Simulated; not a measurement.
Runs of the program on CrTe. It takes space group Fm-3m (No. 225, cubic). Conventional cell: a = 5.979 Å, b = 5.979 Å, c = 5.979 Å, α = 90.00°, β = 90.00°, γ = 90.00°. Cr (site symmetry m-3m) is surrounded by 6 Te at 2.99 Å. Te (site symmetry m-3m) is surrounded by 6 Cr at 2.99 Å. The cell comes from a database or a generator and needn't be the stable form of this composition.

```csv
level,spin,U,gap on the mesh (eV),pressure (GPa),moment (μB)
PBE+U,"collinear, ferromagnetic start",Cr d U = 5 eV,none,-1.7,4.00
PBE+U,"collinear, random start",Cr d U = 5 eV,none,-1.7,4.00
PBEsol+U,"collinear, random start",Cr d U = 2 eV,none,-6.9,4.00
PBEsol+U,"non-collinear, random start",Cr d U = 7 eV,none,(a),4.00
```

Alike in all rows: task single point; potentials or basis built-in PAW; cell as given; k mesh 6 × 6 × 6; cutoff (eV) 420; smearing gaussian 0.05 eV.

Q: Estimate the missing entries.

A: (a) -2.7.

Caveats: the magnetic or orbital state may not be the lowest; a cell with one magnetic atom can't hold antiferromagnetic order, which such compounds often take; the U is typed as a test and isn't derived for this compound; the PAW data sets come from PBE, with cores solved anew for the run's functional, which leaves a small shift of forces and pressure (some runs).

A k mesh can miss the band edges, and the runs leave out spin-orbit coupling on Te.

A gap of «none» marks a metal or a gap under the smearing width.

Wall time of the runs with 2 atoms in the input: PBE+U single point (2 runs), 2 to 2.2 s each; PBEsol+U single point (2 runs), 1.9 to 15 s each. They ran on 2 threads of Arm Neoverse V2. Launch command: `dft run input.yaml --threads 2 --pin off --max-ram 5632MiB --backend cpu --events-out ev --progress --plain --runs-dir out`. This isn't a like-for-like benchmark. The hosts were shared, so the times are rough. The program was a development build.
